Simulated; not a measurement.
This guess for Na2Nb2O is about to be relaxed.

```
Na Nb O
1.0
    -2.05822    2.05822    4.79212
     2.05822   -2.05822    4.79212
     2.05822    2.05822   -4.79212
Na Nb O
2 2 1
Direct
  0.37100 0.37100 0.00000
  0.62900 0.62900 0.00000
  0.75000 0.25000 0.50000
  0.25000 0.75000 0.50000
  0.00000 0.00000 0.00000
```

Theory: DFT PBE, scalar-relativistic, plane waves, PAW. Cutoff 420 eV, Gaussian smearing, Γ-centred meshes. Cell and atoms relax first on a coarse mesh and then on a finer one. In between, the cell is made exact in the group found at 0.06 Å. In metals the finer mesh still leaves noise of several meV/atom or more. The steps can't lower the symmetry of their start. No spin polarisation.

A guess keeps its type if space group and coordination stay and the shape of the cell changes little (axis ratios within about 15 %, angles within 6°); the volume may change.

Q: Will the relaxed cell still be of the starting type?

A: It doesn't keep its type. The symmetry stays I4/mmm (No. 139). The volume per atom grows by 39.4 %, from 16.2 to 22.6 Å³. The shortest distance goes from 2.36 Å (Na–Nb) to 2.49 Å (Nb–Nb). The ratio c/a of the conventional cell changes by a factor of 2.22. Counting neighbours within 15 % of an atom's shortest distance, the start has Na 5, Nb 4, O 18 and the end Na 5, Nb 4, O 8. In detail, at the end Na is surrounded by 1 Na at 2.50 Å, 4 O at 2.79 Å and 4 Na at 3.52 Å; Nb is surrounded by 4 Nb at 2.49 Å and 4 Nb at 3.52 Å; O is surrounded by 8 Na at 2.79 Å and 4 O at 3.52 Å.

```
CELL_PARAMETERS angstrom
-1.76235 1.76235 9.11410
1.76235 -1.76235 9.11410
1.76235 1.76235 -9.11410
ATOMIC_POSITIONS crystal
Na 0.43151 0.43151 0.00000
Na 0.56849 0.56849 0.00000
Nb 0.75000 0.25000 0.50000
Nb 0.25000 0.75000 0.50000
O 0.00000 0.00000 0.00000
```

The last run used a 16×16×16 mesh for its 5-atom cell and Gaussian smearing of 0.10 eV. The cell is a metal run without spin; a magnetic state may lie lower. Symmetry constrained the relaxation, so the result can be a saddle point. Another cell of Na2Nb2O relaxed alike, in P-3m1, lies 0.51 eV/atom lower, so this cell isn't the stable form at this level.

Wall times with 5 atoms in the input, where recorded: PBE single point (2 runs), 5.8 to 23 s each; PBE cell relaxation (3 runs), 2.5 to 9 min each. They ran on one thread of Intel Xeon at 2.5 GHz (Skylake/Cascade Lake). Launch command: `dft run input.yaml --threads 1 --pin off --max-ram 2560MiB --backend cpu --events-out ev --progress --plain --runs-dir out`. This isn't a like-for-like benchmark. The hosts were shared, so the times are rough. The program was a development build.
